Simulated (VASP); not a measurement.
Wanted: the native input for a VASP 6.6.1 run.

* Task: single point
* Functional: PBE
* Dispersion: D4
* Potentials or basis: VASP PAW PBE potentials, release 64 (C, Cl, H)
* Cutoff: 400 eV
* k mesh: 1 × 1 × 1
* Occupations: gaussian, width 0.01 eV
* Spin: no spin polarisation
* Further INCAR settings: ALGO = Fast; EDIFF = 1e-07; NBANDS = 20; ISYM = 0

The structure of C3ClH3 lies in POSCAR:

```
H3C3Cl                                  
1.0
   14.5438257926      0.0000000000      0.0000000000
    0.0000000000     15.0438257926      0.0000000000
    0.0000000000      0.0000000000     15.5438257926
  C               Cl              H             
     3     1     3
Selective dynamics
Direct
     0.5747489788000024    0.4197757299000031    0.5307713942999968   F   F   F
     0.5194940365829439    0.4759317160596336    0.5099616349806922   T   T   T
     0.4530978380196203    0.5425098189856398    0.4852682466343077   T   T   T
     0.5070640420755060    0.6450796838036741    0.4511122269732024   T   T   T
     0.6242294279020585    0.3705885341518627    0.5490070062565697   T   T   T
     0.4077176075263048    0.5598839423940642    0.5391682950567935   T   T   T
     0.4107684839035208    0.5199255523886261    0.4310079962448125   T   T   T
```

These files were run (other wordings do the same):

INCAR

```
ALGO = Fast
EDIFF = 1E-7
ENCUT = 400
GGA = PE
ISIF = 2
ISMEAR = 0
ISYM = 0
IVDW = 13
LASPH = True
LCHARG = False
LREAL = False
LWAVE = False
NBANDS = 20
NELM = 80
PREC = Accurate
SIGMA = 0.01
```

KPOINTS

```
k-points
0
Gamma
  1 1 1
```

Potentials or basis: VASP PAW PBE potentials, release 64 (C, Cl, H).

Run with:

```sh
$ cat potpaw_PBE.64/C/POTCAR potpaw_PBE.64/Cl/POTCAR potpaw_PBE.64/H/POTCAR > POTCAR
$ mpirun -np 4 vasp_gam > vasp.out
```

It gave:

The largest force is 0.028 eV/Å, the gap between the frontier levels is 5.22 eV and the dispersion energy per atom is -0.018 eV.

Caveat: the standard files for N, O and F lose accuracy on very short bonds.

Run time: 48 s on 4 MPI ranks on Intel(R) Xeon(R) 6975P-C (Granite Rapids), on a shared host, peak memory 0.65 GiB a rank.
